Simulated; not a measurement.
## What a trial cell of Al₃N relaxes into

All numbers below come from DFT PBE, scalar-relativistic, plane waves, PAW. Cutoff 420 eV, Gaussian smearing, Γ-centred meshes. Cell and atoms relax first on a coarse mesh, the cell is then made exact in the group found at 0.06 to 0.08 Å, and last on a converged mesh; the steps can't lower the symmetry of their start. No spin polarisation.

The guess for Al₃N was proposed by analogy with related compounds (P3m1, No. 156). Its size is a guess.

```yaml
crystal:
  lattice:
    - [3.00000, 0.00000, 0.00000]
    - [-1.50000, 2.59808, 0.00000]
    - [0.00000, 0.00000, 6.98000]
  atoms:
    - { symbol: Al, position: [0.00000, 0.00000, 0.00000] }
    - { symbol: Al, position: [0.33333, 0.66667, 0.36100] }
    - { symbol: Al, position: [0.66667, 0.33333, 0.68000] }
    - { symbol: N, position: [0.33333, 0.66667, 0.08600] }
```

The zero of energy is the elements' standard structures at the same level (N₂ as a molecule); no fitted shifts are applied.

Task: What does it relax into?

Result: The symmetry stays P3m1 (No. 156). The volume per atom grows by 5.1 %, from 13.6 to 14.3 Å³. The shortest distance goes from 1.83 Å (Al–N) to 1.90 Å (Al–N). Conventional cell: a = 3.064 Å, c = 7.031 Å. Al on its first site is surrounded by 3 N at 1.90 Å and 9 Al at 2.95–3.06 Å; Al on its second site has 1 N at 1.90 Å and 3 Al at 2.73 Å; Al on its third site is surrounded by 3 Al at 2.73 Å, 9 Al at 2.95–3.06 Å and 3 N at 3.53 Å; around N lie 4 Al at 1.90 Å, 6 N at 3.06 Å and 12 Al at 3.53–3.61 Å.

```cif
data_structure
_symmetry_space_group_name_H-M 'P3m1'
_symmetry_Int_Tables_number 156
_cell_length_a 3.0637
_cell_length_b 3.0637
_cell_length_c 7.0313
_cell_angle_alpha 90.000
_cell_angle_beta 90.000
_cell_angle_gamma 120.000
_cell_volume 57.16
loop_
_atom_site_label
_atom_site_type_symbol
_atom_site_symmetry_multiplicity
_atom_site_Wyckoff_symbol
_atom_site_fract_x
_atom_site_fract_y
_atom_site_fract_z
_atom_site_occupancy
Al1 Al 1 a 0.00000 0.00000 0.99901 1
Al2 Al 1 b 0.33333 0.66667 0.36781 1
Al3 Al 1 c 0.66667 0.33333 0.66286 1
N1 N 1 b 0.33333 0.66667 0.09732 1
```

Task: How does it come out in energy, and is it a metal?

Result:

* Energy over the elements: −0.43 eV/atom
* Gap on the 12×12×6 mesh of the 4-atom cell: 0 eV (a metal)

The last run used Gaussian smearing of 0.10 eV. A later test with randomly moved atoms ended 4 meV/atom higher, in P3m1 at a loose tolerance, which is no clear verdict on its stability. Another cell of the same search, in R3m, lies 93 meV/atom lower, so this cell isn't the stable form at this level.

Wall times, where recorded: PBE single point (2 runs, 4 atoms), 7.5 to 7.8 s each; PBE cell relaxation (4 runs, 4 to 8 atoms), 8.5 s to 3.2 min each. They ran on one thread of Intel Xeon at 2.7 GHz. Launch command: `dft run input.yaml --threads 1 --pin off --max-ram 2560MiB --backend cpu --events-out ev --progress --plain --runs-dir out`. This isn't a like-for-like benchmark. The hosts were shared with other jobs. The program was a development build.
